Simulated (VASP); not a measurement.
# ZrS: single point with PBE

ZrS:

```
Zr S
1.0
     3.49647    0.02052    0.00238
     0.02052    3.51029   -0.01764
     0.00422   -0.03135    6.18343
Zr S
2 2
Direct
  0.97818 0.48549 0.17462
  0.47284 0.02518 0.75566
  0.95689 0.50094 0.65884
  0.50670 0.00952 0.32444
```

The cell was built by a generator and needn't be a form met in nature.

```
Program                : VASP 6.6.1
Task                   : single point
Functional             : PBE
Potentials or basis    : VASP PAW PBE potentials, release 64 (Zr_sv, S)
Cutoff                 : 520 eV
k mesh                 : 4 × 4 × 3
Occupations            : fermi-dirac, width 0.05 eV
Spin                   : no spin polarisation
Dipole correction      : no
Further INCAR settings : ALGO = Normal; EDIFF = 1e-06; NBANDS = 26
```

```
Pressure               : 0.1 GPa
Largest force          : 2.088 eV/Å
Band gap on the k mesh : none (metal or under the smearing width)
```

Forces in eV/Å, atoms in the order of the input:
```
Zr   0.483  0.497 -0.803
Zr  -0.376 -0.801  1.891
S    0.666  0.730 -0.264
S   -0.773 -0.426 -0.824
```

Stress tensor (GPa, compression positive):
```
 2.55 -0.58 -1.10
-0.58  2.98 -1.07
-1.10 -1.07 -5.27
```

Levels at points of the mesh, in eV from the Fermi level:
```csv
k point,band 16,band 17,band 18,band 19,band 20,band 21
"(0.00, 0.00, 0.00)",-2.66,-2.10,-1.44,-0.97,0.76,1.07
"(0.50, 0.00, 0.00)",-4.18,-1.29,-0.30,0.72,0.87,1.15
"(0.00, 0.50, 0.00)",-4.19,-1.25,-0.27,0.68,0.92,1.19
"(0.50, 0.50, 0.00)",-4.14,-1.26,-1.18,0.93,1.01,2.92
```

Wall time 30 s on 1 thread of Intel(R) Xeon(R) 6975P-C (Granite Rapids) (shared host), peak memory 0.2 GiB.

Caveat: the k mesh is coarse (spacing up to 0.45 Å⁻¹), so the values aren't converged; forces of over 1 eV/Å show positions far from the minimum, so gaps and moduli don't describe the material at rest.
